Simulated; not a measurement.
The calculation used an electronic-structure code, DFT PBE, scalar-relativistic, plane waves, PAW. Settings: cutoff 420 eV, Γ-centred meshes spaced at most about 0.3 Å⁻¹, and about 0.25 Å⁻¹ or finer for metals (2π included), Gaussian smearing. No spin polarisation.

Each guess is relaxed in cell and atoms at zero pressure, on a coarse mesh first where it starts far from rest and then on a converged one. The steps can't lower the symmetry of the start, but it can rise. Energies are static (0 K, no zero-point motion).

Two unrelaxed guesses for Ga3As2N:

A.

```xyz
6
Lattice="3.7701 0.0000 0.0000 -1.8850 3.2650 0.0000 0.0000 0.0000 9.2348" Properties=species:S:1:pos:R:3 pbc="T T T"
Ga    0.0000    0.0000    4.6174
Ga    0.0000    2.1767    1.5392
Ga    1.8851    1.0883    7.6956
As    0.0000    2.1767    6.1565
As    1.8851    1.0883    3.0782
N     0.0000    0.0000    0.0000
```

B.

```xyz
6
Lattice="-1.8850 1.8850 7.9975 1.8850 -1.8850 7.9975 1.8850 1.8850 -7.9975" Properties=species:S:1:pos:R:3 pbc="T T T"
Ga    0.0000    0.0000    7.9975
Ga    0.0000    0.0000   13.3292
Ga    0.0000    0.0000    2.6659
As    0.0000    0.0000   10.6634
As    0.0000    0.0000    5.3316
N     0.0000    0.0000    0.0000
```

**Question.** Which guess leads to the lower structure, and by how much?

**Answer.** B ends lower, by 47 meV/atom. A: P-3m1 at 18.9 Å³/atom → P-3m1 at 16.2 Å³/atom; B: I4/mmm at 18.9 Å³/atom → I4/mmm at 17.7 Å³/atom. The shortest distance is 2.30 Å (Ga–N) in the end of A and 1.93 Å (Ga–N) in the end of B. End of A. Conventional cell: a = 3.437 Å, c = 9.490 Å. Ga on a site of symmetry -3m has 6 As at 2.61 Å; around As lie 6 Ga at 2.61–2.74 Å; N has 6 Ga at 2.30 Å; 1 more site not described. End of B. Conventional cell: a = 3.595 Å, c = 16.430 Å. Ga on a site of symmetry 4/mmm has 4 N at 2.54 Å and 2 As at 2.61 Å; around As lie 5 Ga at 2.61–2.63 Å; N has 2 Ga at 1.93 Å and 4 Ga at 2.54 Å; 1 more site not described.

Ends held by symmetry can be saddle points. Even the lowest of the cells shown lies +0.16 eV/atom against the elements. Weakly bound directions are ill-defined at this level, which has no dispersion term (I4/mmm), and this can change margins and order among such cells. Some structure types and database cells were kept out of the candidates from the start, so a known form may be missing.
